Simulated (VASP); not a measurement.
# Nb2N in VASP: further runs, part 2 of 2

VASP 6.6.1. The steps go on from the part before.

## Step 3: Single point, PBE+D3(BJ)

This run uses another cell than the first one, of 84.29 Å³/atom, 1.003 times its volume.

Input file INCAR:

```
SYSTEM = Nb2N
ALGO = Fast
DIPOL = 0.5 0.5 0.500
EDIFF = 1E-6
ENCUT = 520
GGA = PE
IDIPOL = 3
ISIF = 2
ISMEAR = 0
IVDW = 12
LASPH = .TRUE.
LCHARG = .TRUE.
LDIPOL = .TRUE.
LELF = .TRUE.
LREAL = .FALSE.
LVACPOTAV = .TRUE.
LVHAR = .TRUE.
LWAVE = .FALSE.
NBANDS = 22
NELM = 100
PREC = Accurate
SIGMA = 0.1
```

Input file KPOINTS:

```
k-points
0
G
  15 15 1
  0 0 0
```

Input file POSCAR:

```
Nb2N
1.0
    3.1198563872      0.0000000000      0.0000000000
   -1.5599281936      2.7018748875      0.0000000000
    0.0000000000      0.0000000000     30.0000000000
Nb N
2 1
Direct
    0.3333333333      0.6666666667      0.5375946665
    0.6666666667      0.3333333333      0.4624053335
    0.0000000000      0.0000000000      0.5000000000
```

Potentials or basis: VASP PAW PBE potentials, release 64 (Nb_sv, N).

The run is started by

```console
> cat potpaw_PBE.64/Nb_sv/POTCAR potpaw_PBE.64/N/POTCAR > POTCAR
> mpirun -np 1 vasp_std > vasp.out
```

OUTCAR:

```text
SYSTEM = Nb2N
   EDIFF = 1E-6
   ENCUT = 520
   GGA = PE
   ISIF = 2
   ISMEAR = 0
   IVDW = 12
   LASPH = .TRUE.
   LREAL = .FALSE.
   NELM = 100
   PREC = Accurate
 IVDW          = 12

 ion  position               nearest neighbor table
   1  0.333  0.667  0.538-   3 2.13   3 2.13   3 2.13   2 2.89   2 2.89   2 2.89
   2  0.667  0.333  0.462-   3 2.13   3 2.13   3 2.13   1 2.89   1 2.89   1 2.89
   3  0.000  0.000  0.500-   1 2.13   2 2.13   2 2.13   1 2.13   2 2.13   1 2.13

  LATTYP: Found a hexagonal cell.
 ALAT       =     3.1198563872
 C/A-ratio  =     9.6158272294

  Lattice vectors:

 A1 = (   3.1198563872,   0.0000000000,   0.0000000000)
 A2 = (  -1.5599281936,   2.7018748875,   0.0000000000)
 A3 = (   0.0000000000,   0.0000000000,  30.0000000000)

Analysis of symmetry for initial positions (statically):
=====================================================================
 Subroutine PRICEL returns:
 Original cell was already a primitive cell.

 Routine SETGRP: Setting up the symmetry group for a
 hexagonal supercell.

 Subroutine GETGRP returns: Found 12 space group operations
 (whereof 12 operations were pure point group operations)
 out of a pool of 24 trial point group operations.

The static configuration has the point symmetry D_3d.

Analysis of symmetry for dynamics (positions and initial velocities):
=====================================================================
 Subroutine PRICEL returns:
 Original cell was already a primitive cell.

 Routine SETGRP: Setting up the symmetry group for a
 hexagonal supercell.

 Subroutine GETGRP returns: Found 12 space group operations
 (whereof 12 operations were pure point group operations)
 out of a pool of 24 trial point group operations.

The dynamic configuration has the point symmetry D_3d.

 Subroutine INISYM returns: Found 12 space group operations
 (whereof 12 operations are pure point group operations),
 and found     1 'primitive' translations

----------------------------------------------------------------------------------------

                                     Primitive cell

  volume of cell :     252.8838

  direct lattice vectors                    reciprocal lattice vectors
     3.119856387  0.000000000  0.000000000     0.320527574  0.185056681  0.000000000
    -1.559928194  2.701874887  0.000000000     0.000000000  0.370113363  0.000000000
     0.000000000  0.000000000 30.000000000     0.000000000  0.000000000  0.033333333

  length of vectors
     3.119856387  3.119856387 30.000000000     0.370113363  0.370113363  0.033333333

  position of ions in fractional coordinates (direct lattice)
     0.333333333  0.666666667  0.537594666
     0.666666667  0.333333333  0.462405334
     0.000000000  0.000000000  0.500000000

  ion indices of the primitive-cell ions
   primitive index   ion index
                 1           1
                 2           2
                 3           3

----------------------------------------------------------------------------------------

 KPOINTS: k-points

Automatic generation of k-mesh.
 Grid dimensions read from file:
[... 24 lines left out ...]
  0.133333  0.000000  0.000000      6.000000
  0.200000 -0.000000  0.000000      6.000000
  0.266667  0.000000  0.000000      6.000000
  0.333333 -0.000000  0.000000      6.000000
[... 16 lines left out ...]
  0.333333  0.200000  0.000000     12.000000
  0.400000  0.200000  0.000000      6.000000
 [... further k-points ...]
   k-points           NKPTS =     27   k-points in BZ     NKDIM =     27   number of bands    NBANDS=     22
   number of dos      NEDOS =    301   number of ions     NIONS =      3
   total plane-waves  NPLWV = 129024
   dimension x,y,z NGX =    24 NGY =   24 NGZ =  224
   dimension x,y,z NGXF=    48 NGYF=   48 NGZF=  448
   ions per type =               2   1
   NGX,Y,Z   is equivalent  to a cutoff of  12.79, 12.79, 12.41 a.u.
   NGXF,Y,Z  is equivalent  to a cutoff of  25.58, 25.58, 24.83 a.u.
 SYSTEM =  Nb2N
   PREC   = accura    normal or accurate (medium, high low for compatibility)
   ISTART =      0    job   : 0-new  1-cont  2-samecut
   ICHARG =      2    charge: 1-file 2-atom 10-const
   ISPIN  =      1    spin polarized calculation?
   LNONCOLLINEAR =      F non collinear calculations
   LSORBIT =      F    spin-orbit coupling
   LASPH  =      T    aspherical Exc in radial PAW
   ENCUT  =  520.0 eV  38.22 Ry    6.18 a.u.   5.80  5.80 55.78*2*pi/ulx,y,z
   NELM   =    100;   NELMIN=  2; NELMDL= -5     # of ELM steps
   EDIFF  = 0.1E-05   stopping-criterion for ELM
   LREAL  =      F    real-space projection
   EDIFFG = 0.1E-04   stopping-criterion for IOM
   NSW    =      0    number of steps for IOM
   IBRION =     -1    ionic relax: 0-MD 1-quasi-New 2-CG
   NFREE  =      0    steps in history (QN), initial steepest desc. (CG)
   ISIF   =      2    stress and relaxation
   ISYM   =      2    0-nonsym 1-usesym 2-fastsym
   POTIM  = 0.5000    time-step for ionic-motion
   TEBEG  =    0.0;   TEEND  =   0.0 temperature during run
   PSTRESS=    0.0 pullay stress
   NELECT =      31.0000    total number of electrons
   NUPDOWN=      -1.0000    fix difference up-down
   EMIN   =  10.00;   EMAX   =-10.00  energy-range for DOS
   EFERMI =   0.00;   METHOD = LEGACY
   ISMEAR =     0;   SIGMA  =   0.10  broadening in eV -4-tet -1-fermi 0-gaus
   EFERMI_NEDOS =   21; number of points for ismear=-14 and -15
   IALGO  =     68    algorithm
   IMIX   =      4    mixing-type and parameters
     AMIX     =   0.40;   BMIX     =  1.00
     AMIX_MAG =   1.60;   BMIX_MAG =  1.00
  volume/ion in A,a.u.               =      84.29       568.85
  Fermi-wavevector in a.u.,A,eV,Ry     =   0.813246  1.536811  8.998462  0.661368
  Thomas-Fermi vector in A             =   1.922936
   LORBIT       =      0    0 simple, 1 ext, 2 COOP (PROOUT), +10 PAW based schemes
   GGA     = PE    functional components
   LHFCALC =     F    Hartree Fock is set to
   AEXX    =    0.0000 exact exchange contribution
   IVDW    =    12    specifies the selected vdW correction
   LEPSILON=     F    determine dielectric tensor
   LRPA    =     F    only Hartree local field effects (RPA)
 non-spin polarized calculation
 RMM-DIIS sequential band-by-band and
 Gauss-broadening in eV      SIGMA  =   0.10
  energy-cutoff  :      520.00
  volume of cell :      252.88
 maximum number of plane-waves:      6846
 NGX is ok and might be reduce to    24
   NGX = 11   NGY = 11   NGZ =111

 dipolmoment           0.000000      0.000000     -0.000000 electrons x Angstroem

 number of electron      30.9999998 magnetization

 dipolmoment           0.000000      0.000000      0.000000 electrons x Angstroem

 Free energy of the ion-electron system (eV)
  ---------------------------------------------------
  ext. energy  EPLUGINS =         0.00000000
  ---------------------------------------------------
  free energy    TOTEN  =       -28.54008376 eV

  energy without entropy =      -28.53286128  energy(sigma->0) =      -28.53647252

 E-fermi :  -1.8715     XC(G=0):  -2.7352

 val. band max:       -1.8861787172   @ k =   0.2000  -0.0000   0.0000
 cond. band min:      -1.8675551721   @ k =   0.2667   0.1333   0.0000
 fundamental gap:      0.0186235451
 Fermi energy:        -1.8715346319

 k-point     1 :       0.0000    0.0000    0.0000
  band No.  band energies     occupation
      1     -57.4459      2.00000
      2     -57.2841      2.00000
      3     -34.1028      2.00000
      4     -33.1884      2.00000
      5     -33.1552      2.00000
      6     -33.1552      2.00000
[... 589 lines left out ...]
     21       2.6023      0.00000
     22       2.9723      0.00000

 [... further k-points ...]

------------------------ aborting loop because EDIFF is reached ----------------------------------------

 Edisp (eV)   -0.95768

 E8    (eV) :    -0.4587

  FORCE on cell =-STRESS in cart. coord.  units (eV):
  Direction    XX          YY          ZZ          XY          YZ          ZX
  --------------------------------------------------------------------------------------
  -------------------------------------------------------------------------------------
  Total      -0.30880    -0.30880    -0.00964     0.00000     0.00000     0.00000
  in kB      -1.95645    -1.95645    -0.06107     0.00000     0.00000     0.00000
  external pressure =       -1.32 kB  Pullay stress =        0.00 kB

 VOLUME and BASIS-vectors are now :
 -----------------------------------------------------------------------------
  energy-cutoff  :      520.00
  volume of cell :      252.88
      direct lattice vectors                 reciprocal lattice vectors
     3.119856387  0.000000000  0.000000000     0.320527574  0.185056681  0.000000000
    -1.559928194  2.701874887  0.000000000     0.000000000  0.370113363  0.000000000
     0.000000000  0.000000000 30.000000000     0.000000000  0.000000000  0.033333333

 POSITION                                       TOTAL-FORCE (eV/Angst)
 -----------------------------------------------------------------------------------
     -0.00000      1.80125     16.12784         0.000000      0.000000      0.037641
      1.55993      0.90062     13.87216        -0.000000     -0.000000     -0.037641
      0.00000      0.00000     15.00000        -0.000000      0.000000      0.000000
 -----------------------------------------------------------------------------------
    total drift:                                0.000000      0.000000      0.000000

  FREE ENERGIE OF THE ION-ELECTRON SYSTEM (eV)
  ---------------------------------------------------
  free  energy   TOTEN  =       -29.4977612703 eV

  energy  without entropy=      -29.4905387907  energy(sigma->0) =      -29.49415003

 vacuum level on the upper side and lower side of the slab         2.781         2.781
```

stdout:

```text
POSCAR found type information on POSCAR NbN
 POSCAR found :  2 types and       3 ions
 scaLAPACK will be used
 LDA part: xc-table for (Slater+PW92), standard interpolation
 POSCAR, INCAR and KPOINTS ok, starting setup
 FFT: planning ... GRIDC
[... 18 lines left out ...]
|           W    W  A    A  R    R  N    N  II  N    N   GGGG   !!!           |
|                                                                             |
|     Did not find any points to average over, which means that no vacuum     |
|     field-free region was found. Please increase the size of  your cell     |
|     in the dimension of the dipole correction to obtain accurate            |
|     workfunction values.                                                    |
|                                                                             |
 -----------------------------------------------------------------------------
```

It took 5.3 min on 1 thread of Intel Xeon Platinum 8488C (Sapphire Rapids), shared host; peak memory 0.44 GiB.

What came out:

| Quantity | Value |
| --- | --- |
| Free energy | -29.4978 eV |
| Largest force | 0.038 eV/Å |
| Band gap on the k mesh | none (metal or under the smearing width) |
| Dispersion energy per atom | -0.319 eV |
| Work function of the upper face | 4.65 eV |
| Work function of the lower face | 4.65 eV |

Forces on the atoms (eV/Å):
```
Nb   0.000  0.000  0.038
Nb   0.000  0.000 -0.038
N    0.000  0.000  0.000
```

Levels at points of the mesh, in eV from the Fermi level:
| k point | band 12 | band 13 | band 14 | band 15 | band 16 | band 17 | band 18 | band 19 |
| --- | --- | --- | --- | --- | --- | --- | --- | --- |
| (0.00, 0.00, 0.00) | -6.45 | -1.62 | -0.89 | -0.89 | -0.63 | -0.61 | 1.02 | 1.02 |
